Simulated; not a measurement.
**ThH2 (I4/mmm): exact exchange against the cheap answer**

An exercise on one series of results from a longer session: the logs are not shown, and one member is left open.

Program: an electronic-structure code. Level of theory: DFT at several levels, plane waves, PAW. These are calculated values, not measurements.

## Starting point

The structure is tetragonal, space group I4/mmm (No. 139). The conventional cell has a = 4.100 Å, b = 4.100 Å, c = 5.030 Å, α = 90.00°, β = 90.00°, γ = 90.00°. Th (site symmetry 4/mmm) has 8 H at 2.40 Å as nearest neighbours. Around H (site symmetry -4m2) lie 4 Th at 2.40 Å.

As a file:

```
CELL_PARAMETERS angstrom
-2.05000 2.05000 2.51500
2.05000 -2.05000 2.51500
2.05000 2.05000 -2.51500
ATOMIC_POSITIONS crystal
Th 0.00000 0.00000 0.00000
H 0.75000 0.25000 0.50000
H 0.25000 0.75000 0.50000
```

At PBE, an earlier run found -3.32 GPa for this cell of 14.092 Å³/atom (8×8×8 mesh), no gap. The cell is stretched at this level.

The cell stays fixed from here on.

Levels to run, all on a 6×6×6 mesh: PBE; HSE06 form (screening 0.6 Å⁻¹); r²SCAN50; HSE06. Hardware: 4 threads of Arm Neoverse V1, shared host.

The first run:

Contents of input.yaml:

```yaml
crystal:
  lattice:
    - [-2.0500008082, 2.0500008082, 2.5150009914]
    - [2.0500008082, -2.0500008082, 2.5150009914]
    - [2.0500008082, 2.0500008082, -2.5150009914]
  atoms:
    - { symbol: Th, position: [0.0, 0.0, 0.0] }
    - { symbol: H, position: [0.75, 0.25, 0.5] }
    - { symbol: H, position: [0.25, 0.75, 0.5] }
basis:
  ecutwfc: 420
  ecutrho_ratio: 4
kpoints:
  mp_grid: { grid: [6, 6, 6] }
hamiltonian:
  xc: pbe
scf:
  occupations: { method: gaussian, width: 0.05 }
output:
  forces: true
  stress: true
  eigenvalues: true
  populations: true
  hubbard: { sites: [{ species: Th, l: f }] }
  write_density: true
  write_potential: true
  elf: true
  volumetric_format: npy
```

Run with:

```bash
> dft run input.yaml --threads 4 --pin off --max-ram 6144MiB --backend cpu --events-out ev --progress --plain --runs-dir out
```

Among the steps run: PBE; HSE06 form (screening 0.6 Å⁻¹); r²SCAN50; HSE06.

One of the session's tables, all rows but one given; the rest of the session is left out.

It belongs to the step «The sweep». 

```
                         level  pressure (GPa)
                           PBE            -3.4
HSE06 form (screening 0.6 Å⁻¹)            -3.9
                      r²SCAN50            -4.6
                         HSE06               ?
```

Q: Estimate the row for HSE06 from the others.

The run gave: pressure (GPa): -4.4. In the column «pressure (GPa)» it lies between r²SCAN50 (-4.6) and HSE06 form (screening 0.6 Å⁻¹) (-3.9).

Limits of these values: «metal» means no gap on the mesh; bands that overlap can still move apart without opening one. Gaps are over this coarse mesh alone, and total energies of different levels can't be compared. The program warned that the SCF threshold is loose for the stress of this hybrid run. For a metal under a hybrid functional this mesh is coarse. Warnings in the runs' records: filled band counts differ across k points, stress scf threshold loose, stress exchange threshold loose.

Run times: 5 timed runs behind this (inputs of 3 atoms) took 0.67 to 30 s of wall time each (median 16 s), on 4 threads of Arm Neoverse V1. Of these: PBE single point, 0.67 s; PBE fixed-volume relaxation, 1.4 s; HSE06 single point, 16 s; r2SCAN50 single point, 30 s. The times give a sense of scale, and aren't a controlled comparison. The machines were shared, and the program was a development build.
